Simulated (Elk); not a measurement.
## A metal with nuclear charge 12.49 (Mg–Al)

The nuclei carry fractional charges, and the cell as many electrons: an alchemical model of alloying.

Elk 11.2.3 (with local patches), all-electron APW+lo, PBE, scalar-relativistic bands, R·Kmax = 7.5, lmax = 8, energies extrapolated to zero smearing, Fermi–Dirac smearing of 0.054 eV, spheres of 2.54 bohr, meshes bcc 17×17×17, fcc 16×16×16, hcp 15×15×8; all structures at 17.40 Å³/atom, hcp at c/a = 1.62. For eight real non-magnetic metals such differences agreed with a second LAPW code within 2 meV/atom on the same meshes, but the meshes themselves leave up to 10 meV/atom. N(EF) comes from the interpolated density of states. The volume was set, not relaxed.

| structure | E − E(bcc, no spin) (meV/atom) | N(EF), interpolated DOS (states/eV/atom) |
| --- | --- | --- |
| bcc | 0.0 | ? |
| fcc | -64.8 | 0.42 |
| hcp | ? | 0.48 |

Problem. Fill in "E − E(bcc, no spin) (meV/atom)" for the row "hcp".

Solution. -54.0.

Problem. Give the missing entry: row "bcc", column "N(EF), interpolated DOS (states/eV/atom)".

Solution. 0.43.

Cost: 3 timed runs behind this took 10 to 21 s of wall time each, on one thread of Intel Xeon Platinum 8375C (Ice Lake). Launch command: `OMP_NUM_THREADS=1 elk`. The hosts were shared with other jobs, which can slow a run.
